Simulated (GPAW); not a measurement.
# Si (P6/mmm) in GPAW: settings compared

One crystal, Si, is run at these levels: PBEsol, PBEsol+D3, PBEsol+D3(BJ), PBEsol+D3(BJ)+ATM, PBEsol+D4; tasks: relaxation of cell and atoms.

All numbers are computed with GPAW 26.7.0; they aren't measurements. Logs are shortened: lines on timing, memory, paths and dates and some standing lists are left out, and cuts for length are marked. The log counts tension as positive stress, the text compression.

## 1. The structure

The structure is hexagonal, space group P6/mmm (No. 191). The conventional cell has a = 4.121 Å, b = 4.121 Å, c = 2.655 Å, α = 90.00°, β = 90.00°, γ = 120.00°. Around Si (site symmetry -6m2) lie 5 Si at 2.38 to 2.65 Å.

The cell was built by a generator and needn't be a form met in nature.

## 2. Relaxation of cell and atoms, PBEsol

run.py

```python
from ase.filters import FrechetCellFilter
from ase.io import read, write
from ase.optimize import BFGS
from gpaw import GPAW, PW, setup_paths

setup_paths.insert(0, '.')

atoms = read('POSCAR')

calc = GPAW(mode=PW(600),
            xc='PBEsol',
            kpts={'size': (8, 8, 10), 'gamma': True},
            occupations={'name': 'fermi-dirac', 'width': 0.05},
            nbands=11,
            convergence={'density': 1e-05, 'forces': 0.0001},
            maxiter=150,
            txt='gpaw.txt')
atoms.calc = calc
opt = BFGS(FrechetCellFilter(atoms), trajectory='relax.traj', logfile='-')
done = opt.run(fmax=0.02, steps=60)
calc.write('gs.gpw')
write('result.traj', atoms)
print('Converged:', done)
print('Cell:', atoms.cell.cellpar().round(4))
print('Volume:', round(atoms.get_volume(), 4))
print(atoms.get_scaled_positions().round(5))
```

POSCAR

```
Si
1.0
    4.1209498811      0.0000000000      0.0000000000
   -2.0604749406      3.5688472848      0.0000000000
    0.0000000000      0.0000000000      2.6547900000
Si
2
Direct
    0.3333300000      0.6666700000      0.5000000000
    0.6666633333      0.3333366667      0.5000000000
```

Potentials or basis: PAW data sets generated in the run's folder for this functional, pw.

Command:

```bash
> gpaw-setup -f PBEsol Si
> OMP_NUM_THREADS=1 python run.py
```

gpaw.txt:

```text
__  _  _
 | _ |_)|_||  |
 |__||  | ||/\| - 26.7.0

Input parameters:
  mode=PW(ecut=600.0),
  convergence={'density': 1e-05, 'forces': 0.0001},
  kpts=MonkhorstPack(size=(8, 8, 10), gamma=True),
  maxiter=150,
  nbands=11,
  occupations=Occupations(name='fermi-dirac', width=0.05),
  xc=XC(name='PBEsol')

Diagonalizing LCAO Hamiltonian
Converting LCAO to pw mode

        Si  Si

Atoms  # Å, Bohr magnetons
|   | symbol |         x |        y |        z |    initial magnetic moments |
|---|--------|-----------|----------|----------|-----------------------------|
| 0 |     Si | -0.000021 | 2.379243 | 1.327395 | ( 0.0000,  0.0000,  0.0000) |
| 1 |     Si |  2.060454 | 1.189628 | 1.327395 | ( 0.0000,  0.0000,  0.0000) |

Unit cell  # Å
| periodic |         x |        y |        z |  lengths |     angles |
|----------|-----------|----------|----------|----------|------------|
|      yes |  4.120950 | 0.000000 | 0.000000 | 4.120950 |  90.000000 |
|      yes | -2.060475 | 3.568847 | 0.000000 | 4.120950 |  90.000000 |
|      yes |  0.000000 | 0.000000 | 2.654790 | 2.654790 | 120.000000 |

Number of symmetries: 4
Symmetry operations  # r_c * U_cc + t_c -> r_c
|   | kind |            matrix            |
|---|------|------------------------------|
| 0 |  E   |  1, 0, 0,  0, 1, 0,  0, 0, 1 |
| 1 |  σ   |  1, 0, 0,  0, 1, 0,  0, 0,-1 |
| 2 |  σ   |  0,-1, 0, -1, 0, 0,  0, 0, 1 |
| 3 |  C2  |  0,-1, 0, -1, 0, 0,  0, 0,-1 |

BZ-sampling:
  Number of BZ points: 640
  Number of IBZ points: 126

  Monkhorst-Pack size: [8, 8, 10]
  Monkhorst-Pack shift: [0.0625, 0.0625, 0.05]
[... 102 lines left out ...]
SCF iterations
|iter     | |      energy | eigst |  dens |force |
|---------|-|-------------|-------|-------|------|
|iter:   1| |  -10.836716 | -0.05 |       |      |
|iter:   2| |  -10.834801 | -2.44 | -0.95 |      |
|iter:   3| |  -10.782112 | -2.60 | -0.98 |      |
|iter:   4| |  -10.780310 | -3.39 | -1.54 |      |
|iter:   5| |  -10.780471c| -5.23 | -2.34 |      |
|iter:   6| |  -10.780477c| -6.76 | -3.17 |      |
|iter:   7| |  -10.780478c| -7.89c| -3.80 |      |
|iter:   8| |  -10.780478c| -7.57c| -4.24 |      |
|iter:   9| |  -10.780478c| -8.35c| -4.86 |      |
|iter:  10| |  -10.780478c| -9.56c| -5.66c|      |
|iter:  11| |  -10.780478c|-10.67c| -6.30c|-5.44c|

Converged in 11 steps
Energy contributions relative to reference atoms: (reference = -15743.393420)

Energy contributions:
  Kinetic:          11.051748
  Coulomb:          -9.411127
  Zero:             -0.025962
  External:          0.000000
  Xc:              -12.392040
  Entropy:          -0.006194
  Spinorbit:         0.000000
  ----------------------------
  Free energy:     -10.783574
  Extrapolated:    -10.780478

dipole moment: (-0.000109, 0.000056, -0.000004)  # |e|*Ang

Fermi level: 5.552
Eigenvalues  # (at kpt = [0.000, 0.000, 0.000])
| band index |      eig [eV] | occ [0-2] |
|------------|---------------|-----------|
|          0 |        -6.736 |     2.000 |
|          1 |         2.720 |     2.000 |
|          2 |         2.720 |     2.000 |
|          3 |         2.842 |     2.000 |
|          4 |         6.801 |     0.000 |
|          5 |         6.801 |     0.000 |
|          6 |        11.027 |     0.000 |
|          7 |        11.951 |     0.000 |
|          8 |        14.295 |     0.000 |
|          9 |        18.535 |     0.000 |
|         10 |        23.537 |     0.000 |

No gap
No difference between direct/indirect transitions

Stress tensor  # eV/Ang^3
|        x |        y |        z |
|----------|----------|----------|
| 0.007801 | 0.000000 | 0.000000 |
| 0.000000 | 0.007801 | 0.000000 |
| 0.000000 | 0.000000 | 0.014744 |

Forces  # eV/Ang
|        x |        y |       z |
|----------|----------|---------|
|  0.00000 | -0.00000 | 0.00000 |  # Si   0
| -0.00000 |  0.00000 | 0.00000 |  # Si   1

Interpolating wave functions to new cell

        Si  Si

Atoms  # Å, Bohr magnetons
|   | symbol |         x |        y |        z |    initial magnetic moments |
|---|--------|-----------|----------|----------|-----------------------------|
| 0 |     Si | -0.000021 | 2.376657 | 1.324669 | ( 0.0000,  0.0000,  0.0000) |
| 1 |     Si |  2.058214 | 1.188334 | 1.324669 | ( 0.0000,  0.0000,  0.0000) |

Unit cell  # Å
| periodic |         x |         y |        z |  lengths |     angles |
|----------|-----------|-----------|----------|----------|------------|
|      yes |  4.116470 | -0.000000 | 0.000000 | 4.116470 |  90.000000 |
|      yes | -2.058235 |  3.564967 | 0.000000 | 4.116470 |  90.000000 |
|      yes |  0.000000 |  0.000000 | 2.649338 | 2.649338 | 120.000000 |

Number of symmetries: 4
Symmetry operations  # r_c * U_cc + t_c -> r_c
|   | kind |            matrix            |
|---|------|------------------------------|
| 0 |  E   |  1, 0, 0,  0, 1, 0,  0, 0, 1 |
| 1 |  σ   |  1, 0, 0,  0, 1, 0,  0, 0,-1 |
| 2 |  σ   |  0,-1, 0, -1, 0, 0,  0, 0, 1 |
| 3 |  C2  |  0,-1, 0, -1, 0, 0,  0, 0,-1 |

BZ-sampling:
  Number of BZ points: 640
  Number of IBZ points: 126

  Monkhorst-Pack size: [8, 8, 10]
  Monkhorst-Pack shift: [0.0625, 0.0625, 0.05]
[... 94 lines left out ...]
convergence criteria:
- Maximum integral of absolute [dens]ity change: 1e-05 electrons / valence electron
- Maximum change in the atomic [forces] across last 2 cycles: 0.0001 eV/Ang OR
Maximum error relative to the maximum force is below inf
- Maximum [total energy] change in last 3 cyles: 0.0005 eV / valence electron
- Maximum integral of absolute [eigenst]ate change: 4e-08 eV^2 / valence electron
maximum number of iterations: 150

SCF iterations
|iter     | |      energy | eigst |  dens |force |
|---------|-|-------------|-------|-------|------|
|iter:   1| |  -10.782249 | -3.77 |       |      |
|iter:   2| |  -10.782233 | -6.58 | -2.58 |      |
|iter:   3| |  -10.782123c| -5.52 | -2.61 |      |
|iter:   4| |  -10.782118c| -6.50 | -3.33 |      |
|iter:   5| |  -10.782118c| -7.59c| -3.99 |      |
|iter:   6| |  -10.782118c| -8.86c| -5.05c|      |
|iter:   7| |  -10.782118c| -9.83c| -5.55c|-6.53c|

Converged in 7 steps
Energy contributions relative to reference atoms: (reference = -15743.393420)

Energy contributions:
  Kinetic:          11.389225
  Coulomb:          -9.669702
  Zero:             -0.026375
  External:          0.000000
  Xc:              -12.472163
  Entropy:          -0.006206
  Spinorbit:         0.000000
  ----------------------------
  Free energy:     -10.785221
  Extrapolated:    -10.782118

dipole moment: (-0.000109, 0.000056, -0.000004)  # |e|*Ang

Fermi level: 5.587
Eigenvalues  # (at kpt = [0.000, 0.000, 0.000])
| band index |      eig [eV] | occ [0-2] |
|------------|---------------|-----------|
|          0 |        -6.726 |     2.000 |
|          1 |         2.747 |     2.000 |
|          2 |         2.747 |     2.000 |
|          3 |         2.882 |     2.000 |
|          4 |         6.832 |     0.000 |
|          5 |         6.832 |     0.000 |
|          6 |        11.061 |     0.000 |
|          7 |        12.042 |     0.000 |
|          8 |        14.366 |     0.000 |
|          9 |        18.653 |     0.000 |
|         10 |        21.453 |     0.000 |

No gap
No difference between direct/indirect transitions

Stress tensor  # eV/Ang^3
|        x |        y |        z |
|----------|----------|----------|
| 0.006124 | 0.000000 | 0.000000 |
| 0.000000 | 0.006124 | 0.000000 |
| 0.000000 | 0.000000 | 0.011721 |

Forces  # eV/Ang
|        x |        y |       z |
|----------|----------|---------|
| -0.00000 |  0.00000 | 0.00000 |  # Si   0
|  0.00000 | -0.00000 | 0.00000 |  # Si   1

Interpolating wave functions to new cell

        Si  Si

Atoms  # Å, Bohr magnetons
|   | symbol |         x |        y |        z |    initial magnetic moments |
|---|--------|-----------|----------|----------|-----------------------------|
| 0 |     Si | -0.000021 | 2.367138 | 1.314533 | ( 0.0000,  0.0000,  0.0000) |
| 1 |     Si |  2.049971 | 1.183575 | 1.314533 | ( 0.0000,  0.0000,  0.0000) |

Unit cell  # Å
| periodic |         x |         y |        z |  lengths |     angles |
|----------|-----------|-----------|----------|----------|------------|
|      yes |  4.099984 | -0.000000 | 0.000000 | 4.099984 |  90.000000 |
|      yes | -2.049992 |  3.550690 | 0.000000 | 4.099984 |  90.000000 |
|      yes |  0.000000 | -0.000000 | 2.629067 | 2.629067 | 120.000002 |

Number of symmetries: 4
Symmetry operations  # r_c * U_cc + t_c -> r_c
|   | kind |            matrix            |
|---|------|------------------------------|
| 0 |  E   |  1, 0, 0,  0, 1, 0,  0, 0, 1 |
| 1 |  σ   |  1, 0, 0,  0, 1, 0,  0, 0,-1 |
| 2 |  σ   |  0,-1, 0, -1, 0, 0,  0, 0, 1 |
| 3 |  C2  |  0,-1, 0, -1, 0, 0,  0, 0,-1 |

BZ-sampling:
  Number of BZ points: 640
  Number of IBZ points: 126

  Monkhorst-Pack size: [8, 8, 10]
  Monkhorst-Pack shift: [0.0625, 0.0625, 0.05]
[... 94 lines left out ...]
convergence criteria:
- Maximum integral of absolute [dens]ity change: 1e-05 electrons / valence electron
- Maximum change in the atomic [forces] across last 2 cycles: 0.0001 eV/Ang OR
Maximum error relative to the maximum force is below inf
- Maximum [total energy] change in last 3 cyles: 0.0005 eV / valence electron
- Maximum integral of absolute [eigenst]ate change: 4e-08 eV^2 / valence electron
maximum number of iterations: 150

SCF iterations
|iter     | |      energy | eigst |  dens |force |
|---------|-|-------------|-------|-------|------|
|iter:   1| |  -10.786565 | -2.63 |       |      |
|iter:   2| |  -10.786342 | -5.45 | -2.01 |      |
|iter:   3| |  -10.784795c| -4.38 | -2.03 |      |
|iter:   4| |  -10.784721c| -5.37 | -2.76 |      |
|iter:   5| |  -10.784719c| -6.45 | -3.41 |      |
|iter:   6| |  -10.784719c| -7.74c| -4.47 |      |
|iter:   7| |  -10.784719c| -8.72c| -4.98 |      |
|iter:   8| |  -10.784719c| -9.61c| -5.60c|      |
|iter:   9| |  -10.784719c|-10.34c| -6.48c|-6.87c|

Converged in 9 steps
Energy contributions relative to reference atoms: (reference = -15743.393420)

Energy contributions:
  Kinetic:          12.666062
  Coulomb:         -10.647653
  Zero:             -0.027888
  External:          0.000000
  Xc:              -12.772094
  Entropy:          -0.006293
  Spinorbit:         0.000000
  ----------------------------
  Free energy:     -10.787865
  Extrapolated:    -10.784719

dipole moment: (-0.000109, 0.000056, -0.000004)  # |e|*Ang

Fermi level: 5.717
Eigenvalues  # (at kpt = [0.000, 0.000, 0.000])
| band index |      eig [eV] | occ [0-2] |
|------------|---------------|-----------|
|          0 |        -6.688 |     2.000 |
|          1 |         2.845 |     2.000 |
|          2 |         2.845 |     2.000 |
|          3 |         3.031 |     2.000 |
|          4 |         6.946 |     0.000 |
|          5 |         6.946 |     0.000 |
|          6 |        11.190 |     0.000 |
|          7 |        12.385 |     0.000 |
|          8 |        14.634 |     0.000 |
|          9 |        19.100 |     0.000 |
|         10 |        21.784 |     0.000 |

No gap
No difference between direct/indirect transitions

Stress tensor  # eV/Ang^3
|         x |         y |        z |
|-----------|-----------|----------|
| -0.000402 |  0.000000 | 0.000000 |
|  0.000000 | -0.000402 | 0.000000 |
|  0.000000 |  0.000000 | 0.000026 |

Forces  # eV/Ang
|        x |        y |       z |
|----------|----------|---------|
|  0.00000 | -0.00000 | 0.00000 |  # Si   0
| -0.00000 |  0.00000 | 0.00000 |  # Si   1

# Writing to gs.gpw (mode='')
```

It took 71 s on 1 thread of Arm Neoverse V1, shared host; peak memory 0.23 GiB.

Results:

* Free energy: -10.7879 eV
* Relaxed volume: 19.14 Å³/atom
* Relaxed cell: a = 4.100 Å, b = 4.100 Å, c = 2.629 Å, α = 90.00°, β = 90.00°, γ = 120.00°
* Space group after relaxing (to 0.05 Å): P6/mmm (No. 191)
* Energy gained by relaxing: 2.1 meV/atom
* Ionic steps: 3
* Pressure after relaxing: 0.0 GPa
* Band gap on the k mesh: none (metal or under the smearing width)

The path:
```tsv
step	energy change (eV)	largest force (eV/Å)	pressure (GPa)	volume (Å³)
1	0.0000	0.0000	-1.62	39.04
2	-0.0016	0.0000	-1.28	38.88
3	-0.0042	0.0000	0.04	38.27
```

Final structure:
```cif
data_structure
_symmetry_space_group_name_H-M 'P 1'
_symmetry_Int_Tables_number 1
_cell_length_a 4.1000
_cell_length_b 4.1000
_cell_length_c 2.6291
_cell_angle_alpha 90.000
_cell_angle_beta 90.000
_cell_angle_gamma 120.000
_cell_volume 38.27
loop_
_atom_site_label
_atom_site_type_symbol
_atom_site_fract_x
_atom_site_fract_y
_atom_site_fract_z
_atom_site_occupancy
Si1 Si 0.33333 0.66667 0.50000 1
Si2 Si 0.66666 0.33334 0.50000 1
```

Levels at points of the mesh, in eV from the Fermi level:
```tsv
k point	band 1	band 2	band 3	band 4	band 5	band 6	band 7
(0.00, 0.00, 0.00)	-12.41	-2.87	-2.87	-2.69	1.23	1.23	5.47
(0.00, 0.00, 0.50)	-8.35	-5.98	-0.05	-0.05	1.25	3.47	4.40
(0.50, 0.00, 0.00)	-10.55	-8.85	-4.08	-1.36	6.27	7.09	7.23
(0.50, 0.00, 0.50)	-6.47	-4.90	-4.31	-2.64	-1.10	3.00	3.86
(0.50, 0.50, 0.00)	-10.55	-8.85	-4.08	-1.36	6.27	7.09	7.23
(0.50, 0.50, 0.50)	-6.47	-4.90	-4.31	-2.64	-1.10	3.00	3.86
```

Caveat: the real-space grid changes only in steps as the cell moves.

[end of part 1 of 2]
